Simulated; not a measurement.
## Trial structures of ZnSbO₂: starts and ends

The calculation used DFT PBE, scalar-relativistic, plane waves, PAW. All cells share a 420 eV cutoff and Γ-centred k meshes spaced at most about 0.3 Å⁻¹ (about 0.25 or finer for metals, 2π included). No spin polarisation in the final relaxations.

Each guess was relaxed in cell and atoms at zero pressure, within the symmetry of its start. All energies are static (0 K, no zero-point motion). Coordination counts O atoms around Sb and Zn (those within 1.25 times the shortest such distance or 1.15 times the sum of covalent radii; the shortest distance is added where it is long for a bond).

```csv
guess,made from,start group,V start (Å³/atom),end group,V end (Å³/atom),coordination at the end,gap on mesh (eV),E over the lowest end (meV/atom)
1,ZrTi2O type,Cmmm,17.1,?,?,?,?,?
2,InGaN2 type,P3m1,13.5,P3m1,14.8,"Zn 4, Sb 4",0,19
3,CaAgO2 type,P4/mmm,13.6,P4/mmm,14.0,"Zn 6 from 2.3 Å, Sb 6",0,374
4,CaCuO2 type,P4/mmm,13.3,P4/mmm,14.0,"Zn 4, Sb 8 from 2.6 Å",0,417
5,random cell,P-6m2,15.1,P-6m2,17.5,"Zn 6 from 2.9 Å, Sb 6 from 2.9 Å",0,1117
6,TiInPt2 type,P4/mmm,15.2,P4/mmm,12.5,"Zn 8 from 2.4 Å, Sb 8 from 2.7 Å",0,681
7,YAuO2 type,P6_3/mmc,17.0,P6_3/mmc,14.0,"Zn 6, Sb 2",0,0
```

Guess 1 as it starts:

```
Zn Sb O
1.0
     2.44303   -4.40897    0.00000
     2.44303    4.40897    0.00000
     0.00000    0.00000    3.17281
Zn Sb O
1 1 2
Direct
  0.50000 0.50000 0.00000
  0.00000 0.00000 0.00000
  0.67184 0.32816 0.50000
  0.32816 0.67184 0.50000
```

Question: Fill in the missing row: what does this guess relax into, and where does it rank?

Answer: It ends in space group Cmmm (No. 65), with a = 6.166 Å, b = 6.291 Å, c = 3.101 Å, 15.0 Å³/atom and no gap. It lies 0.31 eV/atom over the lowest end, above guess 2 and below guess 3. Counting O atoms around Sb and Zn, this end has Zn 4, Sb 4 and the lowest (guess 7) has Zn 6, Sb 2.

```
Zn Sb O
1.0
     3.08322   -3.14543    0.00000
     3.08322    3.14543    0.00000
     0.00000    0.00000    3.10125
Zn Sb O
1 1 2
Direct
  0.50000 0.50000 0.00000
  0.00000 0.00000 0.00000
  0.72840 0.72840 0.50000
  0.27160 0.27160 0.50000
```

Formation energies are uncorrected and refer to the elements' standard structures at the same level (O₂ as a molecule).

Question: Is the lowest end bound against the elements?

Answer: Yes: its formation energy is −0.95 eV/atom. It lies below the elements, which doesn't yet make it stable against other compounds or structures.

Spin–orbit coupling, which can matter for Sb, is left out. In P3m1, Cmmm, P4/mmm at 14.0 Å³/atom, P4/mmm at 12.5 Å³/atom, P-6m2 an odd number of electrons in the primitive cell allows no gap without spin; a larger cell or a magnetic state could open one. A magnetic state wasn't ruled out in cells without spin, among them P4/mmm at 14.0 Å³/atom, P-6m2. Cells relaxed within their symmetry can be saddle points. A lower structure may well exist outside this small set. Some structure types and database cells were kept out of the candidates from the start, so a known form may be missing.

Time and hardware: 7 of the runs behind this (PBE cell relaxation; inputs of 4 to 8 atoms) took 73 s to 2.7 min of wall time each (median 2.2 min), on one thread of Intel Xeon at 2.7 GHz. Launch command: `dft run input.yaml --threads 1 --pin off --max-ram 2560MiB --backend cpu --events-out ev --progress --plain --runs-dir out`. The hosts were shared with other jobs. The program was a development build.
